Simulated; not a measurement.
An input:

```yaml
crystal:
  lattice:
    - [2.9958300373, 0.0, 0.0]
    - [0.0, 2.9958300373, 0.0]
    - [0.0, 0.0, 2.9958300373]
  atoms:
    - { symbol: Mg, position: [0.0, 0.0, 0.0] }
hamiltonian:
  xc: pbesol
  pseudopotentials:
    kind: paw
    paw:
      Mg: "pseudopotentials/Mg.paw"
basis:
  ecutwfc: 420
  fft_grid_basis: typed
kpoints:
  mp_grid: { grid: [17, 17, 17], shift: [0, 0, 0] }
magnetization:
  spin_polarized: false
scf:
  occupations: { method: fermi_dirac, width: 0.1 }
```

Output

```
Warning: the record states the generating functional pbe (its physics header spells it `PBE`), which answers neither for hamiltonian.xc's functional nor for the pbesol family's — results may be inconsistent (PPs are generated against a specific XC)
Engine: dft, x86_64-unknown-linux-gnu
Pseudopotentials: kind: paw
Pseudopotential: Mg, paw, valence charge 10, recommended cutoff 420 eV (normal) 
Functional definition: PBEsol
  exchange = pbesol_x
  correlation = pbesol_c
Crystal: 1 atoms, lattice volume = 26.888 Å³
Basis set: ecut = 420 eV, 515 PW (Γ)
Bands: 9, of which v1, the nominal top of the filled ones, is band 5 counted from 1 (4 counted from 0)
Symmetry: 48 space group operations
Space group: Pm-3m (ITA 221), of the structure as read, at distance tolerance 3.0e-5 Å
k-points: 165 of 4913
Non-local potential: Mg, projectors of the file, l = 0: 3, l = 1: 2, l = 2: 1
PAW form: soft (Blöchl's): semilocal exchange-correlation on the pseudo side does not see the compensation charge
PAW frozen core: Mg, regenerated for the run's functional, and the local potential with it (the file was generated under x = pbe(κ = 0.804, μ = 0.2195149727645171), c = pbe(β = 0.06672455060314922))
PAW one-centre angular grid: Mg, 110 points (default); XC on 64 Gauss nodes
Initial density: superposition of atomic densities (neutral atoms: chi_scale 0, normalization atom), corrected by the library's trained network
Initial wavefunctions: pseudopotential atomic-orbital guess
Functional: x = pbesol(κ = 0.804, μ = 0.12345679012345678), c = pbesol(β = 0.046)
SCF iter   1: F=—  HF=-1911.664761 eV  |F-HF|=—  |Δ(HF+E_count)|=         —  Δρ=1.74e-3  dr2=3.59e-4  ethr=1.77e-3  ⟨swp⟩=5.8  Hψ=10568  notcnv=0
SCF iter   2: F=—  HF=-1911.664432 eV  |F-HF|=—  |Δ(HF+E_count)|=   3.28e-4  Δρ=7.98e-4  dr2=8.50e-5  ethr=3.59e-6  ⟨swp⟩=2.0  Hψ=3537  notcnv=0
SCF iter   3: F=—  HF=-1911.664390 eV  |F-HF|=—  |Δ(HF+E_count)|=   4.20e-5  Δρ=1.66e-4  dr2=6.43e-6  ethr=8.50e-7  ⟨swp⟩=2.0  Hψ=2282  notcnv=0  defer=1
SCF iter   4: F=—  HF=-1911.664390 eV  |F-HF|=—  |Δ(HF+E_count)|=   6.91e-7  Δρ=9.97e-5  dr2=1.42e-6  ethr=6.43e-8  ⟨swp⟩=2.0  Hψ=2313  notcnv=0  defer=1
SCF iter   5: F=—  HF=-1911.664389 eV  |F-HF|=—  |Δ(HF+E_count)|=   1.15e-6  Δρ=4.94e-5  dr2=3.71e-7  ethr=1.42e-8  ⟨swp⟩=2.8  Hψ=2433  notcnv=0  defer=1
SCF iter   6: F=-1911.664388 eV  HF=-1911.664388 eV  |F-HF|=2.84e-8  |Δ(HF+E_count)|=   3.45e-7  Δρ=1.10e-5  dr2=1.87e-8  ethr=1.00e-9  ⟨swp⟩=2.6  Hψ=3077  notcnv=0
SCF 1 converged in 6 iterations: F = -1911.664388 eV  dr2 = 1.87e-8
SCF converged after 6 iterations
Free energy (F): -1911.664388 eV
Harris-Foulkes:  -1911.664388 eV  (|F-HF|=2.84e-8)
Internal energy: -1911.648273 eV  (E = F + TS)
E sigma→0 (E₀):  -1911.656331 eV
Entropy (-TS):   -0.016115 eV (-16.115 meV/atom)
Fermi energy:    4.314422 eV
--- Per-component energies (eV) ---
  E_band       = -370.200655
  E_kinetic    = 74.232975
  E_local      = -1705.421349  (includes V_loc(G=0)·N_el)
  E_nonlocal   = 96.803727
  E_hartree    = 613.711054
  E_xc         = -27.593151
  E_vxc        = -35.771557  (∫ρ·V_xc dr)
  E_paw        = -281.557951  (= ΣΔE_a)
  E_vpaw       = -27.472657  (= ΣTr[D̂ρ^β])
  E_aug_tail   = -0.000002  (compensation charges beyond the density's cutoff)
  E_ewald      = -681.882438
  E_core_change = 0.058862  (= ΣΔE_core)
  E_smearing   = -0.016115  (= −TS)
  E_closure    = 0.000000  (closes the sum)
  Σ components = -1911.664388   (vs F -1911.664388, Δ=0.00e0)
```

The run behind this took 0.68 s on 2 threads of Intel Xeon 6975P-C (Granite Rapids). The host was shared, so the time is rough. The program was a development build.
